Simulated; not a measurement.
# Two states of Sr6Ru4SO13

```yaml
crystal:
  lattice:
    - [0.25189, 8.14924, -0.17117]
    - [4.01878, 0.12594, 0.07400]
    - [1.75094, -1.74827, -10.36617]
  atoms:
    - { symbol: Sr, position: [0.25046, 0.50156, 0.00404] }
    - { symbol: Sr, position: [0.75157, 0.49657, 0.99323] }
    - { symbol: Sr, position: [0.83504, 0.32673, 0.37192] }
    - { symbol: Sr, position: [0.35280, 0.32105, 0.36942] }
    - { symbol: Sr, position: [0.64849, 0.71984, 0.62672] }
    - { symbol: Sr, position: [0.14066, 0.70185, 0.62917] }
    - { symbol: Ru, position: [0.93602, 0.11738, 0.79762] }
    - { symbol: Ru, position: [0.45286, 0.07559, 0.80834] }
    - { symbol: Ru, position: [0.54148, 0.87116, 0.19278] }
    - { symbol: Ru, position: [0.05095, 0.89015, 0.19866] }
    - { symbol: O, position: [0.01425, 0.99420, 0.99085] }
    - { symbol: O, position: [0.48350, 0.99309, 0.99553] }
    - { symbol: O, position: [0.92168, 0.20972, 0.60311] }
    - { symbol: O, position: [0.40349, 0.17522, 0.61210] }
    - { symbol: O, position: [0.59849, 0.81498, 0.38663] }
    - { symbol: O, position: [0.10650, 0.78397, 0.39487] }
    - { symbol: O, position: [0.22591, 0.10996, 0.80721] }
    - { symbol: S, position: [0.69945, 0.09820, 0.81033] }
    - { symbol: O, position: [0.94203, 0.59726, 0.80848] }
    - { symbol: O, position: [0.46271, 0.64406, 0.80931] }
    - { symbol: O, position: [0.30037, 0.90799, 0.20904] }
    - { symbol: O, position: [0.80539, 0.88777, 0.19665] }
    - { symbol: O, position: [0.55493, 0.39575, 0.19611] }
    - { symbol: O, position: [0.05883, 0.36610, 0.19089] }
```

Single point with r2SCAN. Cutoff 500 eV, PAW datasets, 3×5×2 (shifted by 0.5, 0.5, 0 steps) k mesh, fermi-dirac filling (width 0.1 eV).

State A: Ru7 up, Ru8 up, Ru9 up, Ru10 up (collinear spin). State B: Ru8 down, Ru9 up, Ru10 down (collinear spin).

Question: Compare the two self-consistent states.

Answer: State A is lower by 14.4 meV an atom at zero smearing; in free energy at this smearing B lies +11.9 meV an atom from A.

| state | free energy (meV/atom) | largest moment in a small sphere (μB) | net moment (μB/cell) | gap on mesh (eV) | pressure (GPa) | largest force (eV/Å) |
| --- | --- | --- | --- | --- | --- | --- |
| A | 0.0 | 1.10 | 7.55 | metal | 1.0 | 6.97 |
| B | 11.9 | 1.08 | 1.76 | metal | 0.7 | 6.17 |

Origin: a cell with a point defect, so it need not be a known compound. Caveats: the k mesh is coarse if the cell is a metal; atoms or cell far from equilibrium.

Of two timed runs behind this (inputs of 24 atoms), the shorter took 3.1 min of wall time and the longer 3.2 min, on 4 threads (processor not recorded). The program was a development build.
